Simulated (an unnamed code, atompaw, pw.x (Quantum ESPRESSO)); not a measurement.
**What a changed setting does to a pw.x run (bcc Si)**

Potential: PAW, atompaw 4.2.0.5, LDA (PW92); core [Ne], reference 3s2 3p2; waves: 3s (bound): rc 2.05 bohr; 3s channel at 1.3 Ry: rc 2.40 bohr; 3p (bound): rc 2.40 bohr; 3p channel at 0.35 Ry: rc 2.40 bohr; 3d channel at 0.4 Ry: rc 2.40 bohr; 3d channel at 1.65 Ry: rc 1.85 bohr; local part: bessel scheme, radius 1.60 bohr; core correction: smooth core density matched at 1.25 bohr; augmentation: sinc compensation charge, radius 1.80 bohr; PAW radius 2.40 bohr; waves and projectors: custom polynom vanderbiltortho.

The reference run (k-mesh 15³, cutoffs 40/400 Ry, Fermi–Dirac 0.01 Ry, mixing_beta 0.4, conv_thr 1e-9, no spin) gives 0.38 GPa at 14.087 Å³/atom, where all-electron LAPW gives 0.22 GPa. This run, with its own iteration cap, changes conv_thr to 1e-18, a wrong or extreme entry chosen on purpose.

```
&control
  calculation='scf', prefix='x', pseudo_dir='./', outdir='./tmp', tstress=.true., disk_io='none'
/
&system
  ibrav=0, nat=1, ntyp=1, ecutwfc=40, ecutrho=400, nbnd=9,
  occupations='smearing', smearing='fd', degauss=0.01
/
&electrons
  conv_thr=1e-18, mixing_beta=0.4, electron_maxstep=70
/
ATOMIC_SPECIES
Si 1.0 Si.UPF
CELL_PARAMETERS angstrom
  -1.52143303 1.52143303 1.52143303
  1.52143303 -1.52143303 1.52143303
  1.52143303 1.52143303 -1.52143303
ATOMIC_POSITIONS crystal
Si 0.0000 0.0000 0.0000
K_POINTS automatic
15 15 15 0 0 0
```

```bash
pw.x < Si.scf.in > Si.scf.out
```

How does the run end?

It converges in 14 iterations; the free energy moves by +0.0 meV/atom and the pressure by +0.00 GPa. The result is that of the reference run.

```
Message from routine setup:
     using ibrav=0 with symmetry is DISCOURAGED, use correct ibrav instead
     lattice parameter (alat)  =       4.9798  a.u.
     unit-cell volume          =      95.0638 (a.u.)^3
     number of electrons       =         4.00
     number of Kohn-Sham states=            9
     kinetic-energy cutoff     =      40.0000  Ry
     charge density cutoff     =     400.0000  Ry
     scf convergence threshold =      1.0E-18
     Exchange-correlation= SLA PW NOGX NOGC
     number of k points=   120  Fermi-Dirac smearing, width (Ry)=  0.0100
     iteration #  1     ecut=    40.00 Ry     beta= 0.40
     total energy              =     -44.61638727 Ry
     estimated scf accuracy    <       0.00300096 Ry
     iteration #  2     ecut=    40.00 Ry     beta= 0.40
     total energy              =     -44.61610062 Ry
     estimated scf accuracy    <       0.00092559 Ry
     iteration #  3     ecut=    40.00 Ry     beta= 0.40
     total energy              =     -44.61615122 Ry
     estimated scf accuracy    <       0.00000485 Ry
     [... 8 iterations left out ...]
     iteration # 12     ecut=    40.00 Ry     beta= 0.40
     total energy              =     -44.61615276 Ry
     estimated scf accuracy    <          7.9E-17 Ry
     iteration # 13     ecut=    40.00 Ry     beta= 0.40
     total energy              =     -44.61615276 Ry
     estimated scf accuracy    <          1.4E-17 Ry
     iteration # 14     ecut=    40.00 Ry     beta= 0.40
     the Fermi energy is    10.7520 ev
!    total energy              =     -44.61615276 Ry
     estimated scf accuracy    <          6.4E-20 Ry
     smearing contrib. (-TS)   =      -0.00182900 Ry
     The total energy is F=E-TS. E is the sum of the following terms:
     one-electron contribution =       5.20083636 Ry
     hartree contribution      =       0.02822139 Ry
     xc contribution           =      -4.27215003 Ry
     ewald contribution        =     -10.12623951 Ry
     one-center paw contrib.   =     -35.44499197 Ry
     convergence has been achieved in  14 iterations
          total   stress  (Ry/bohr**3)                   (kbar)     P=        3.80
     Message from routine punch:
     Nothing written, as per user request (disk_io='none')
```

The run took about 8.5 s on one core of a shared host (Intel(R) Xeon(R) 6975P-C, 192 threads, 756 GiB, load 78).

Quantum ESPRESSO was version 7.5.
